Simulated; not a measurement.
Level of theory: DFT PBE, scalar-relativistic, plane waves, PAW. Cutoff 420 eV, Γ-centred meshes of about 0.25 Å⁻¹ or finer for metals and 0.3 Å⁻¹ for insulators (2π included), Gaussian smearing. No spin polarisation.

Temperature and zero-point effects are left out.

Compare these two cells of Cd4Te3O, each relaxed at this level.

A.

```yaml
crystal:
  lattice:
    - [4.46776, 0.00000, 0.00000]
    - [0.00000, 4.46776, 0.00000]
    - [0.00000, 0.00000, 11.96112]
  atoms:
    - { symbol: Cd, position: [0.00000, 0.50000, 0.06161] }
    - { symbol: Cd, position: [0.50000, 0.00000, 0.93839] }
    - { symbol: Cd, position: [0.00000, 0.50000, 0.64624] }
    - { symbol: Cd, position: [0.50000, 0.00000, 0.35376] }
    - { symbol: Te, position: [0.00000, 0.00000, 0.50000] }
    - { symbol: Te, position: [0.50000, 0.50000, 0.20861] }
    - { symbol: Te, position: [0.50000, 0.50000, 0.79139] }
    - { symbol: O, position: [0.00000, 0.00000, 0.00000] }
```

B.

```yaml
crystal:
  lattice:
    - [6.23400, 0.00000, 0.00000]
    - [0.00000, 6.23400, 0.00000]
    - [0.00000, 0.00000, 6.23400]
  atoms:
    - { symbol: Cd, position: [0.78672, 0.78672, 0.21328] }
    - { symbol: Cd, position: [0.78672, 0.21328, 0.78672] }
    - { symbol: Cd, position: [0.21328, 0.78672, 0.78672] }
    - { symbol: Cd, position: [0.21328, 0.21328, 0.21328] }
    - { symbol: Te, position: [0.50000, 0.00000, 0.50000] }
    - { symbol: Te, position: [0.00000, 0.50000, 0.50000] }
    - { symbol: Te, position: [0.50000, 0.50000, 0.00000] }
    - { symbol: O, position: [0.00000, 0.00000, 0.00000] }
```

Task: Which form is favoured at zero pressure, and by what margin per atom?

Result: A is lower, by 7 meV/atom. A has space group P-4m2 (No. 115), 29.8 Å³/atom and a gap of 0.14 eV on its mesh; B has space group P-43m (No. 215), 30.3 Å³/atom and no gap. In A, Cd on its first site is surrounded by 2 O at 2.35 Å and 2 Te at 2.84 Å; Te on a site of symmetry -4m2 is surrounded by 4 Cd at 2.84 Å; O has 4 Cd at 2.35 Å; 2 more sites not described. In B, Cd is surrounded by 1 O at 2.30 Å and 3 Te at 2.86 Å; Te is surrounded by 4 Cd at 2.86 Å; O has 4 Cd at 2.30 Å. Both come from trial cells of a structure search, whose lowest cell (I-42m, 30.0 Å³/atom) lies 39 meV/atom below the lower of the two.

These runs have no spin–orbit coupling, which can matter for Te. Kohn–Sham gaps at this level usually fall short of measured ones. The missing spin–orbit coupling can work the other way here. The zero gap of P-43m may come from the functional, which often closes small gaps. Small gaps are read on the mesh alone, and bands can cross between its points. Cells relaxed within their symmetry can be saddle points. Some structure types and database cells were kept out of the candidates from the start, so a known form may be missing.

Time and hardware: 3 of the runs behind this (PBE cell relaxation; inputs of 8 atoms) took 4.1 to 11 min of wall time each, on one thread of Intel Xeon at 2.5 GHz (Skylake/Cascade Lake). Launch command: `dft run input.yaml --threads 1 --pin off --max-ram 2560MiB --backend cpu --events-out ev --progress --plain --runs-dir out`. The hosts were shared, and the program was a development build.
